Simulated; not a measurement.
**Run record: SnPtF6**

We look at SnPtF6: a thin unrelaxed slab with vacuum, with 8 atoms per cell.

Level of theory: DFT, PBE, PAW, plane waves, scalar-relativistic in a development build ahead of 0.2.0.

Input:

```yaml
crystal:
  lattice:
    - [5.176705, 0.0, 0.0]
    - [-2.636059, -4.782145, 0.0]
    - [0.0, 0.0, 16.199673]
  atoms:
    - { symbol: Pt, position: [0.570733, 0.413755, 0.050061] }
    - { symbol: Sn, position: [0.253953, 0.75553, 0.173984] }
    - { symbol: F, position: [0.071453, 0.195767, 0.023197] }
    - { symbol: F, position: [0.05748, 0.978731, 0.194384] }
    - { symbol: F, position: [0.554758, 0.087065, 0.129431] }
    - { symbol: F, position: [0.108085, 0.710717, 0.061507] }
    - { symbol: F, position: [0.419201, 0.565628, 0.163934] }
    - { symbol: F, position: [0.927162, 0.48795, 0.23742] }
hamiltonian:
  xc: pbe
  pseudopotentials: { kind: paw }
basis:
  ecutwfc: 420
kpoints:
  mp_grid: { grid: [5, 4, 1] }
scf:
  occupations: { method: fermi_dirac, width: 0.05 }
  lower_state_search: "off"
  algorithm: direct_min
  max_iter: 150
output:
  forces: true
  stress: false
```

Launched as:
```sh
dft run input.yaml --threads 2 --pin off --max-ram 5120MiB --backend cpu --events-out ev --progress --plain --runs-dir out
```

Program output, abridged:

```
Pseudopotentials: kind: paw
Pseudopotential: Pt, paw, valence charge 18, recommended cutoff 420 eV (normal), Pt.paw
Pseudopotential: Sn, paw, valence charge 14, recommended cutoff 420 eV (normal), Sn.paw
Pseudopotential: F, paw, valence charge 7, recommended cutoff 420 eV (normal), F.paw
Functional definition: PBE
Crystal: 8 atoms, lattice volume = 401.035 Å³
Basis set: ecut = 420 eV, 7815 PW (Γ), exchange–correlation on 72×80×240 points (8 copies of the dense FFT grid, shifted against one another)
Bands: 45, of which v1, the nominal top of the filled ones, is band 37 counted from 1 (36 counted from 0)
Symmetry: 1 space group operations
Space group: P1 (ITA 1), of the structure as read, at distance tolerance 7.4e-5 Å
k-points: 11 of 20 (time reversal used)
Non-local potential: Pt, projectors of the file, l = 0: 3, l = 1: 2, l = 2: 2, l = 3: 1
Non-local potential: Sn, projectors of the file, l = 0: 2, l = 1: 2, l = 2: 2, l = 3: 2
Non-local potential: F, projectors of the file, l = 0: 2, l = 1: 2, l = 2: 1
Initial density: superposition of atomic densities (neutral atoms: chi_scale 0, normalization atom), corrected by the library's trained network
Initial wavefunctions: pseudopotential atomic-orbital guess
Functional: x = pbe(κ = 0.804, μ = 0.2195149727645171), c = pbe(β = 0.06672455060314922)
SCF iter   1: F=—  HF=-23388.748618 eV  |F-HF|=—  |Δ(HF+E_count)|=         —  Δρ=8.17e-3  dr2=1.20e-1  ethr=1.77e-3  ⟨swp⟩=14.5  Hψ=2647  notcnv=0
preconditioner: auto → LDOS  [metal: Δε(μ)=0.095 eV  Ē_g=14.871 eV  σ=0.050 eV  W_gap=0.44  n_scr=56 (ndim 8)  ℏωp=15.1 eV  f_vac=0.681  D(μ)=5.50/eV (n_scr^D=30)  β→1.0]
SCF iter   2: F=—  HF=-23388.738232 eV  |F-HF|=—  |Δ(HF+E_count)|=   1.04e-2  Δρ=4.61e-3  dr2=4.21e-2  ethr=1.62e-4  ⟨swp⟩=5.5  Hψ=1250  notcnv=0  defer=45
iter 3 solved again at ethr=7.07e-7 eV; its pass at ethr=5.69e-5 eV (dr2=5.23e-4 eV) is discarded
SCF iter   3: F=—  HF=-23388.732555 eV  |F-HF|=—  |Δ(HF+E_count)|=   5.68e-3  Δρ=5.05e-4  dr2=5.60e-4  ethr=7.07e-7  ⟨swp⟩=4.8  Hψ=2515  notcnv=0  defer=5
SCF iter   4: F=—  HF=-23388.732391 eV  |F-HF|=—  |Δ(HF+E_count)|=   1.63e-4  Δρ=3.23e-5  dr2=2.75e-6  ethr=7.07e-7  ⟨swp⟩=2.3  Hψ=922  notcnv=0  defer=3
SCF iter   5: F=—  HF=-23388.732392 eV  |F-HF|=—  |Δ(HF+E_count)|=   7.58e-7  Δρ=1.26e-5  dr2=2.95e-7  ethr=3.71e-9  ⟨swp⟩=4.3  Hψ=1548  notcnv=0  defer=2
SCF iter   6: F=-23388.732392 eV  HF=-23388.732392 eV  |F-HF|=1.74e-8  |Δ(HF+E_count)|=   7.93e-8  Δρ=2.91e-6  dr2=2.02e-8  ethr=3.99e-10  ⟨swp⟩=3.2  Hψ=1035  notcnv=0  defer=1
SCF 1 converged in 6 iterations: F = -23388.732392 eV  dr2 = 2.02e-8
  Residual-converged pass: ⟨swp⟩=3.4  Hψ=1284  notcnv=0  max |occ|·‖R‖ = 6.7e-6 eV (tolerance 6.7e-6 eV)  dr2=2.31e-8  dr2_onsite=1.71e-9  max |Δocc| = 4.2e-11
  greatest PAW one-centre occupation: 1.000 electrons in one spin orbital (limit 2), on the Pt atom at site 0 (counted from 0), in its partial waves of l = 0
SCF converged after 6 iterations
Stability not checked: this state was not tested for a lower state beside it, because a direct minimisation reached the state, and no test of it is asked (direct_minimisation; see scf.lower_state_search)
Free energy (F): -23388.732392 eV
Harris-Foulkes:  -23388.732392 eV  (|F-HF|=1.74e-8)
Internal energy: -23388.669957 eV  (E = F + TS)
E sigma→0 (E₀):  -23388.701175 eV
Entropy (-TS):   -0.062435 eV (-7.804 meV/atom)
Fermi energy:    -3.895392 eV
--- Per-component energies (eV) ---
  E_band       = -1382.508046
  E_kinetic    = 2060.001360
  E_local      = -37449.266115  (includes V_loc(G=0)·N_el)
  E_nonlocal   = 618.881383
  E_hartree    = 17722.449553
  E_xc         = -1111.253356
  E_vxc        = -997.336878  (∫ρ·V_xc dr)
  E_paw        = -14807.271512  (= ΣΔE_a)
  E_vpaw       = -1059.701661  (= ΣTr[D̂ρ^β])
  E_aug_tail   = 0.012495  (compensation charges beyond the density's cutoff)
  E_ewald      = 9577.776234
  E_smearing   = -0.062435  (= −TS)
  E_closure    = 0.000000  (closes the sum)
  Σ components = -23388.732392   (vs F -23388.732392, Δ=0.00e0)
--- Forces (eV/Å), atoms counted from 1 ---
  atom   1  Pt    -0.97124381     0.89652741    -0.68583872
  atom   2  Sn   -13.53504117    -5.84919696     3.11115674
  atom   3  F      2.40709777    -1.26991164     0.30714139
  atom   4  F      0.13797618    -0.34126706     0.39261788
  atom   5  F      1.77265825    -3.05832373    -1.24637890
  atom   6  F     -1.65383524     1.56910225    -1.60155941
  atom   7  F     11.78421040     7.30928971    -0.93538539
  atom   8  F      0.05825690     0.74379417     0.65824356
  max |Σ_I F_I| component: 7.93e-5 eV/Å
--- Band table (eV; the first three rows and the last of 11) ---
k-point 0: bands = ["-100.9450", "-55.5477", "-55.1981", "-54.8393", "-29.7742", "-27.6331", "-26.5773", "-25.4046", "-24.8681", "-24.2004", "-24.0798", "-23.9675", "-23.9472", "-23.1481", "-22.1866", "-11.8510", "-9.9136", "-9.4644", "-8.9714", "-8.6589", "-8.2469", "-7.8240", "-7.5435", "-7.2605", "-6.9876", "-6.6365", "-5.9608", "-5.8023", "-5.7039", "-5.5038", "-5.2269", "-5.1582", "-4.7852", "-4.5904", "-4.3512", "-4.2330", "-3.9260", "-3.7347", "-1.9703", "-0.0072", "2.8815", "3.5386", "3.8348", "4.5568", [...]
k-point 1: bands = ["-100.9450", "-55.5477", "-55.1981", "-54.8393", "-29.7717", "-27.6179", "-26.5737", "-25.4341", "-24.8873", "-24.2018", "-24.0784", "-23.9692", "-23.9502", "-23.1334", "-22.1724", "-11.8030", "-9.9483", "-9.4434", "-8.9252", "-8.6687", "-8.2442", "-7.8847", "-7.6047", "-7.2045", "-6.9614", "-6.5903", "-5.9385", "-5.8287", "-5.6636", "-5.5328", "-5.3316", "-5.1920", "-4.8304", "-4.5913", "-4.3893", "-4.2731", "-4.0240", "-3.6968", "-1.5437", "0.1381", "3.0700", "3.5783", "3.9565", "4.3537", [...]
k-point 2: bands = ["-100.9450", "-55.5477", "-55.1981", "-54.8393", "-29.7691", "-27.6023", "-26.5700", "-25.4640", "-24.9059", "-24.2031", "-24.0770", "-23.9709", "-23.9532", "-23.1192", "-22.1584", "-11.7521", "-9.9795", "-9.4199", "-8.8943", "-8.6865", "-8.2744", "-7.8988", "-7.6350", "-7.1678", "-6.9139", "-6.5742", "-5.9239", "-5.8037", "-5.6633", "-5.5610", "-5.4381", "-5.2222", "-4.8735", "-4.6030", "-4.4296", "-4.2856", "-4.0875", "-3.6981", "-1.0329", "0.2108", "2.9825", "3.5807", "4.4013", "4.6240", [...]
k-point 10: bands = ["-100.9450", "-55.5477", "-55.1981", "-54.8393", "-29.7677", "-27.6228", "-26.5723", "-25.4123", "-24.9146", "-24.2005", "-24.0757", "-23.9714", "-23.9470", "-23.1289", "-22.1799", "-11.7942", "-9.9704", "-9.4940", "-8.8826", "-8.6701", "-8.2171", "-7.8636", "-7.6281", "-7.2440", "-6.8794", "-6.5744", "-6.0441", "-5.7994", "-5.7308", "-5.4930", "-5.3166", "-5.1951", "-4.8074", "-4.6005", "-4.4213", "-4.3645", "-4.0145", "-3.7754", "-1.0964", "0.3111", "3.2925", "3.6192", "4.0091", "4.6474", [...]
```

The run took 40 s on 2 threads of Arm Neoverse V1, with other jobs on the host, peak memory 0.79 GiB.
